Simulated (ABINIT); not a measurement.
# CoP (Fm-3m) in ABINIT: convergence with boxcutmin

Aim: find how far boxcutmin must go before the results for CoP settle, at PBE. This setting moves, with any that are tied to it; all else stays.

Everything below comes from runs of ABINIT 10.8.3 (patched build). Logs are shortened: lines on timing, memory, paths and dates and some standing lists are left out, and cuts for length are marked. The log counts tension as positive stress, the text compression.

### Step 1. The crystal as given

The structure is cubic, space group Fm-3m (No. 225). Conventional cell: a = 4.622 Å, b = 4.622 Å, c = 4.622 Å, α = 90.00°, β = 90.00°, γ = 90.00°. Around Co (site symmetry m-3m) lie 6 P at 2.31 Å. Around P (site symmetry m-3m) lie 6 Co at 2.31 Å.

The cell was built by a generator and needn't be a form met in nature.

### Step 2. With boxcutmin 1.3

Input file run.abi:

```
# Pseudopotentials
pp_dirpath "./"
pseudos "27_Co_17_1.6_2.2_pbe_n_v1.0.psp8, 15_P_5_1.8_1.9_pbe_n_v1.0.psp8"

# Structure
acell 3.2679505578 3.2679505578 3.2679505578 Angstrom
rprim
     0.0000000000     0.7071067812     0.7071067812
     0.7071067812     0.0000000000     0.7071067812
     0.7071067812     0.7071067812     0.0000000000
ntypat 2
znucl 27 15
natom 2
typat 1 2
xcart
     4.3667602315     4.3667602315     4.3667602315
     0.0000000000     0.0000000000     0.0000000000

# Plane-wave basis
ecut 30.0

# k points
kptopt 1
ngkpt 8 8 8
nshiftk 1
shiftk 0.0 0.0 0.0

# Exchange and correlation
ixc 11

# Bands and occupations
nband 16
occopt 7
tsmear 0.1 eV

# Spin
nsppol 2
spinat
     0.0000000000     0.0000000000     2.0000000000
     0.0000000000     0.0000000000     0.0000000000

# SCF cycle
nstep 100
tolvrs 1.0e-10
boxcutmin 1.3

# Output
iomode 3
prtwf 0
prtden 0
prteig 0
prtebands 0
```

Potentials or basis: SPMS NC PBE v1.0.

The run is started by

```bash
$ abinit run.abi > log 2>&1
```

Run time: 20 s. Hardware: 1 thread of AMD EPYC 9R45 (Zen 5), shared host; peak memory 0.07 GiB.

It converged, with:

```yaml
Free_energy: -4042.5195 eV
Pressure: 8.0 GPa
Band_gap_on_the_k_mesh: none (metal or under the smearing width)
Net_moment: 0.00 μB per cell
Valence_electrons_inside_the_program's_atomic_spheres: Co 15.33; P 2.72
```

### Step 3. With boxcutmin 1.5

run.abi: that of step 2 with these lines changed.

```diff
@@ -44,3 +44,3 @@
 tolvrs 1.0e-10
-boxcutmin 1.3
+boxcutmin 1.5
```

Potentials or basis: SPMS NC PBE v1.0.

The run is started by

```bash
$ abinit run.abi > log 2>&1
```

Wall time 22 s (1 thread of AMD EPYC 9R45 (Zen 5), shared host); peak memory 0.08 GiB.

Results (log left out):

- Free energy: -4042.3391 eV
- Pressure: -0.3 GPa
- Band gap on the k mesh: none (metal or under the smearing width)
- Net moment: 0.00 μB per cell
- Valence electrons inside the program's atomic spheres: Co 15.39; P 2.79

### Step 4. With boxcutmin 1.7

run.abi: that of step 3 with these lines changed.

```diff
@@ -44,3 +44,3 @@
 tolvrs 1.0e-10
-boxcutmin 1.5
+boxcutmin 1.7
```

The run is started by

```bash
$ abinit run.abi > log 2>&1
```

It took 24 s on 1 thread of AMD EPYC 9R45 (Zen 5), shared host; peak memory 0.08 GiB.

It converged, with:

- Free energy: -4042.3387 eV
- Pressure: -0.3 GPa
- Band gap on the k mesh: none (metal or under the smearing width)
- Net moment: 0.00 μB per cell
- Valence electrons inside the program's atomic spheres: Co 15.35; P 2.81

### Step 5. With boxcutmin 1.85

run.abi: that of step 4 with these lines changed.

```diff
@@ -44,3 +44,3 @@
 tolvrs 1.0e-10
-boxcutmin 1.7
+boxcutmin 1.85
```

The run is started by

```bash
$ abinit run.abi > log 2>&1
```

It took 29 s on 1 thread of AMD EPYC 9R45 (Zen 5), shared host; peak memory 0.08 GiB.

Results (log left out):

```
Free energy                                           : -4042.3387 eV
Pressure                                              : -0.3 GPa
Band gap on the k mesh                                : none (metal or under the smearing width)
Net moment                                            : 0.00 μB per cell
Valence electrons inside the program's atomic spheres : Co 15.39; P 2.79
```

### Step 6. With boxcutmin 2

run.abi: that of step 5 with these lines changed.

```diff
@@ -44,3 +44,3 @@
 tolvrs 1.0e-10
-boxcutmin 1.85
+boxcutmin 2.0
```

Potentials or basis: SPMS NC PBE v1.0.

The run is started by

```bash
$ abinit run.abi > log 2>&1
```

Wall time 30 s (1 thread of AMD EPYC 9R45 (Zen 5), shared host); peak memory 0.08 GiB.

It converged, with:

- Free energy: -4042.3387 eV
- Pressure: -0.3 GPa
- Band gap on the k mesh: none (metal or under the smearing width)
- Net moment: 0.00 μB per cell
- Valence electrons inside the program's atomic spheres: Co 15.39; P 2.79

### Step 7. With boxcutmin 2.3

run.abi: that of step 6 with these lines changed.

```diff
@@ -44,3 +44,3 @@
 tolvrs 1.0e-10
-boxcutmin 2.0
+boxcutmin 2.3
```

The run is started by

```bash
$ abinit run.abi > log 2>&1
```

Run time: 36 s. Hardware: 1 thread of AMD EPYC 9R45 (Zen 5), shared host; peak memory 0.09 GiB.

Results (log left out):

```
Free energy                                           : -4042.3387 eV
Pressure                                              : -0.3 GPa
Band gap on the k mesh                                : none (metal or under the smearing width)
Net moment                                            : 0.00 μB per cell
Valence electrons inside the program's atomic spheres : Co 15.39; P 2.79
```

### Step 8. With boxcutmin 2.7

run.abi: that of step 7 with these lines changed.

```diff
@@ -44,3 +44,3 @@
 tolvrs 1.0e-10
-boxcutmin 2.3
+boxcutmin 2.7
```

Potentials or basis: SPMS NC PBE v1.0.

The run is started by

```bash
$ abinit run.abi > log 2>&1
```

run.abo:

```text
.Version 10.8.3 of ABINIT
 Symmetries : space group Fm -3 m (#225); Bravais cF (face-center cubic)
================================================================================
 Values of the parameters that define the memory need of the present run
     intxc =       0    ionmov =       0      iscf =       7    lmnmax =       6
     lnmax =       6     mgfft =      45  mpssoang =       3    mqgrid =    3001
     natom =       2  nloc_mem =       1    nspden =       2   nspinor =       1
    nsppol =       2      nsym =      48    n1xccc =    2501    ntypat =       2
    occopt =       7   xclevel =       2
       mpw =        1325          nfft =       91125          nkpt =          29
================================================================================
================================================================================

--------------------------------------------------------------------------------
------------- Echo of variables that govern the present computation ------------
--------------------------------------------------------------------------------
 -outvars: echo values of preprocessed input variables --------
            acell      6.1755315472E+00  6.1755315472E+00  6.1755315472E+00 Bohr
              amu      5.89332000E+01  3.09737620E+01
        boxcutmin      2.70000000E+00
             ecut      3.00000000E+01 Hartree
              ixc          11
         kptrlatt        8    0    0      0    8    0      0    0    8
          kptrlen      4.94042524E+01
            natom           2
            nband          16
            ngfft          45      45      45
             nkpt          29
           nspden           2
           nsppol           2
            nstep         100
             nsym          48
           ntypat           2
           occopt           7
           prtden           0
        prtebands           0
           prteig           0
            prtwf           0
            rprim      0.0000000000E+00  7.0710678120E-01  7.0710678120E-01
                       7.0710678120E-01  0.0000000000E+00  7.0710678120E-01
                       7.0710678120E-01  7.0710678120E-01  0.0000000000E+00
          spgroup         225
           spinat      0.0000000000E+00  0.0000000000E+00  2.0000000000E+00
                       0.0000000000E+00  0.0000000000E+00  0.0000000000E+00
           tolvrs      1.00000000E-10
           tsmear      3.67493222E-03 Hartree
            typat      1  2
           xangst      2.3107899984E+00  2.3107899984E+00  2.3107899984E+00
                      -1.6270610727E-09 -1.6270612811E-09 -1.6270612811E-09
            xcart      4.3667602315E+00  4.3667602315E+00  4.3667602315E+00
                      -3.0746998175E-09 -3.0747002114E-09 -3.0747002114E-09
             xred      4.9999999965E-01  4.9999999965E-01  4.9999999965E-01
                      -3.5205741100E-10 -3.5205732080E-10 -3.5205732080E-10
            znucl       27.00000   15.00000

================================================================================

 chkinp: Checking input parameters for consistency.

================================================================================
== DATASET  1 ==================================================================

--- !DatasetInfo
iteration_state: {dtset: 1, }
dimensions: {natom: 2, nkpt: 29, mband: 16, nsppol: 2, nspinor: 1, nspden: 2, mpw: 1325, }
cutoff_energies: {ecut:  30.0, pawecutdg:  -1.0, }
electrons: {nelect:   2.20000000E+01, charge:   0.00000000E+00, occopt:   7.00000000E+00, tsmear:   3.67493222E-03, }
meta: {optdriver: 0, ionmov: 0, optcell: 0, iscf: 7, paral_kgb: 0, }
...
[... 96 lines left out ...]
- [ -0.00000000E+00,  -0.00000000E+00,  -0.00000000E+00, ]
force_length_stats: {min:   0.00000000E+00, max:   0.00000000E+00, mean:   0.00000000E+00, }
...

 Integrated electronic and magnetization densities in atomic spheres:
 ------------------------------------------------------------------------------------------------------------
 Radius=ratsph(iatom), smearing ratsm=  0.0000. Diff(up-dn)=approximate z local magnetic moment.
    Atom    Radius    up_density   dn_density  Total(up+dn)  Diff(up-dn)
    1 Co   2.00000     7.688216     7.688198     15.376415     0.000018
    2  P   2.00000     1.389486     1.389485      2.778971     0.000001
 ------------------------------------------------------------------------------------------------------------
  Sum:                 9.077703     9.077683     18.155386     0.000019
 Total magnetization (from the atomic spheres):                0.000019
 Total magnetization (exact up - dn):                          0.000020

================================================================================

 ----iterations are completed or convergence reached----

 Mean square residual over all n,k,spin=   26.610E-08; max=  11.207E-05
 reduced coordinates (array xred) for    2 atoms
       0.499999999648      0.499999999648      0.499999999648
      -0.000000000352     -0.000000000352     -0.000000000352
 rms dE/dt=  0.0000E+00; max dE/dt=  0.0000E+00; dE/dt below (all hartree)
    1       0.000000000000      0.000000000000      0.000000000000
    2       0.000000000000      0.000000000000      0.000000000000

 cartesian coordinates (angstrom) at end:
    1      2.31078999841964     2.31078999841964     2.31078999841964
    2     -0.00000000162706    -0.00000000162706    -0.00000000162706

 cartesian forces (hartree/bohr) at end:
    1     -0.00000000000000    -0.00000000000000    -0.00000000000000
    2     -0.00000000000000    -0.00000000000000    -0.00000000000000
 frms,max,avg= 0.0000000E+00 0.0000000E+00   0.000E+00  0.000E+00  0.000E+00 h/b

 cartesian forces (eV/Angstrom) at end:
    1     -0.00000000000000    -0.00000000000000    -0.00000000000000
    2     -0.00000000000000    -0.00000000000000    -0.00000000000000
 frms,max,avg= 0.0000000E+00 0.0000000E+00   0.000E+00  0.000E+00  0.000E+00 e/A
 length scales=  6.175531547250  6.175531547250  6.175531547250 bohr
              =  3.267950557800  3.267950557800  3.267950557800 angstroms
 Fermi (or HOMO) energy (hartree) =   0.39479   Average Vxc (hartree)=  -0.46650
 Magnetization (Bohr magneton)=  2.02673128E-05
 Total spin up =  1.10000101E+01   Total spin down =  1.09999899E+01
 Eigenvalues (hartree) for nkpt=  29  k points, SPIN UP:
 kpt#   1, nband= 16, wtk=  0.00195, kpt=  0.0000  0.0000  0.0000 (reduced coord)
  -3.08660   -1.73771   -1.73771   -1.73771   -0.12387    0.32241    0.32241    0.32398
   0.32398    0.32398    0.45403    0.45403    0.45403    0.75538    0.78240    0.78240
      occupation numbers for kpt#   1
   1.00000    1.00000    1.00000    1.00000    1.00000    1.00000    1.00000    1.00000
   1.00000    1.00000    0.00000    0.00000    0.00000    0.00000    0.00000    0.00000
 prteigrs : prtvol=0 or 1, do not print more k-points.

 Eigenvalues (hartree) for nkpt=  29  k points, SPIN DOWN:
 kpt#   1, nband= 16, wtk=  0.00195, kpt=  0.0000  0.0000  0.0000 (reduced coord)
  -3.08660   -1.73771   -1.73771   -1.73771   -0.12387    0.32241    0.32241    0.32399
   0.32399    0.32399    0.45403    0.45403    0.45403    0.75538    0.78240    0.78240
      occupation numbers for kpt#   1
   1.00000    1.00000    1.00000    1.00000    1.00000    1.00000    1.00000    1.00000
   1.00000    1.00000    0.00000    0.00000    0.00000    0.00000    0.00000    0.00000
 prteigrs : prtvol=0 or 1, do not print more k-points.

--- !EnergyTerms
iteration_state     : {dtset: 1, }
comment             : Components of total free energy in Hartree
kinetic             :  5.81867028681749E+01
hartree             :  4.23973349586113E+01
xc                  : -2.53590465477247E+01
Ewald energy        : -9.30267059793162E+01
psp_core            :  3.69764777602694E+00
local_psp           : -1.27633599269337E+02
non_local_psp       : -6.81505898913584E+00
internal            : -1.48552725182701E+02
'-kT*entropy'       : -4.80438296161854E-04
total_energy        : -1.48553205620997E+02
total_energy_eV     : -4.04233865623159E+03
band_energy         : -1.30295486426225E+01
...

 Cartesian components of stress tensor (hartree/bohr^3)
  sigma(1 1)=  1.18019111E-05  sigma(3 2)=  0.00000000E+00
  sigma(2 2)=  1.18019111E-05  sigma(3 1)=  0.00000000E+00
  sigma(3 3)=  1.18019111E-05  sigma(2 1)=  0.00000000E+00

-Cartesian components of stress tensor (GPa)         [Pressure= -3.4722E-01 GPa]
- sigma(1 1)=  3.47224212E-01  sigma(3 2)=  0.00000000E+00
- sigma(2 2)=  3.47224212E-01  sigma(3 1)=  0.00000000E+00
- sigma(3 3)=  3.47224212E-01  sigma(2 1)=  0.00000000E+00

== END DATASET(S) ==============================================================
================================================================================

 -outvars: echo values of variables after computation  --------
            acell      6.1755315472E+00  6.1755315472E+00  6.1755315472E+00 Bohr
           etotal     -1.4855320562E+02
            fcart     -0.0000000000E+00 -0.0000000000E+00 -0.0000000000E+00
                      -0.0000000000E+00 -0.0000000000E+00 -0.0000000000E+00
            rprim      0.0000000000E+00  7.0710678120E-01  7.0710678120E-01
                       7.0710678120E-01  0.0000000000E+00  7.0710678120E-01
                       7.0710678120E-01  7.0710678120E-01  0.0000000000E+00
           strten      1.1801911095E-05  1.1801911095E-05  1.1801911095E-05
                       0.0000000000E+00  0.0000000000E+00  0.0000000000E+00
           xangst      2.3107899984E+00  2.3107899984E+00  2.3107899984E+00
                      -1.6270610727E-09 -1.6270612811E-09 -1.6270612811E-09
             xred      4.9999999965E-01  4.9999999965E-01  4.9999999965E-01
                      -3.5205741100E-10 -3.5205732080E-10 -3.5205732080E-10
 Calculation completed.
```

Wall time 60 s (1 thread of AMD EPYC 9R45 (Zen 5), shared host); peak memory 0.12 GiB.

Results:

```
Free energy                                           : -4042.3387 eV
Pressure                                              : -0.3 GPa
Band gap on the k mesh                                : none (metal or under the smearing width)
Net moment                                            : 0.00 μB per cell
Valence electrons inside the program's atomic spheres : Co 15.38; P 2.78
```

### Step 9. The series at a glance

| boxcutmin | energy less the tightest run, at zero smearing (meV/atom) | pressure (GPa) | SCF cycles | CPU time (s) | peak memory (GiB) |
| --- | --- | --- | --- | --- | --- |
| 1.3 | -90.48 | 7.97 | 19 | 20 | 0.07 |
| 1.5 | -0.21 | -0.30 | 18 | 21 | 0.08 |
| 1.7 | -0.02 | -0.34 | 18 | 24 | 0.08 |
| 1.85 | 0.00 | -0.35 | 18 | 29 | 0.08 |
| 2 | 0.00 | -0.35 | 18 | 30 | 0.08 |
| 2.3 | 0.00 | -0.35 | 18 | 36 | 0.09 |
| 2.7 | 0.00 | -0.35 | 18 | 60 | 0.12 |

Against the tightest run, the energy stays within 1 meV/atom from 1.5 on; the pressure stays within 0.1 GPa from 1.5 on. The tightest run that finished is the yardstick and may itself not be fully converged.

Caveats: the starting moments collapsed, and a magnetic state may lie lower.
